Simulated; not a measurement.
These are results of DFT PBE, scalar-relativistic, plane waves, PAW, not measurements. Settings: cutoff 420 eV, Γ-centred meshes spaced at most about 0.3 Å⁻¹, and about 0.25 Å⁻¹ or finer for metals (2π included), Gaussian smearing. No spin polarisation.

These are static total energies at zero pressure.

Question: Which of these relaxed structures of Mg2Te3O is the lowest in energy?
A.

```xyz
6
Lattice="4.6497 2.6845 2.4666 -4.6497 2.6845 2.4666 0.0000 -5.3690 2.4666" Properties=species:S:1:pos:R:3 pbc="T T T"
Mg    0.0000    0.0000    5.4912
Mg    0.0000    0.0000    1.9085
Te   -2.3248    1.3423    1.2333
Te    0.0000   -2.6845    1.2333
Te    2.3248    1.3423    1.2333
O     0.0000    0.0000    3.6998
```

B.

```xyz
6
Lattice="3.5870 0.0000 0.0000 0.0000 3.5870 0.0000 0.0000 0.0000 11.8174" Properties=species:S:1:pos:R:3 pbc="T T T"
Mg    1.7935    0.0000    9.4237
Mg    0.0000    1.7935    2.3937
Te    1.7935    0.0000    3.9152
Te    0.0000    1.7935    7.9022
Te    0.0000    0.0000    0.0000
O     1.7935    1.7935    0.0000
```

C.

```xyz
6
Lattice="3.0890 0.0000 0.0000 0.0000 3.0890 0.0000 0.0000 0.0000 15.4875" Properties=species:S:1:pos:R:3 pbc="T T T"
Mg    0.0000    0.0000    1.6600
Mg    1.5445    1.5445    7.3618
Te    0.0000    0.0000    9.5558
Te    0.0000    0.0000    5.1444
Te    1.5445    1.5445   13.2991
O     1.5445    1.5445    1.6976
```

D.

```xyz
6
Lattice="3.7648 -5.8634 0.0000 3.7648 5.8634 0.0000 0.0000 0.0000 4.3531" Properties=species:S:1:pos:R:3 pbc="T T T"
Mg    5.4917    0.0000    2.1766
Mg    2.0380    0.0000    2.1766
Te    3.7648   -2.1722    2.1766
Te    3.7648    2.1722    2.1766
Te    0.0000    0.0000    0.0000
O     0.0000    0.0000    2.1766
```

Answer: C. The next of these, A, lies 207 meV/atom higher. Forms: C P4mm; A R-3m; D Cmmm; B P-4m2. Counting O or Te atoms around Mg (for each partner element, those within 1.25 times its shortest distance or 1.15 times the sum of covalent radii, where it is the nearest in units of that sum or under 1.3; a plus sign parts groups by distance over the sum of covalent radii; a slash parts the counts of unlike sites): C has Mg 4+1/8; A has Mg 1+3; D has Mg 5; B has Mg 6. All come from invented guesses.

Weakly bound directions are ill-defined at this level, which has no dispersion term (P4mm, Cmmm, P-4m2), and this can change margins and order among such cells. These runs have no spin–orbit coupling, which can matter for Te. Cells relaxed within their symmetry can be saddle points. Some types were kept out of the candidates beforehand, so the set may lack a known form.
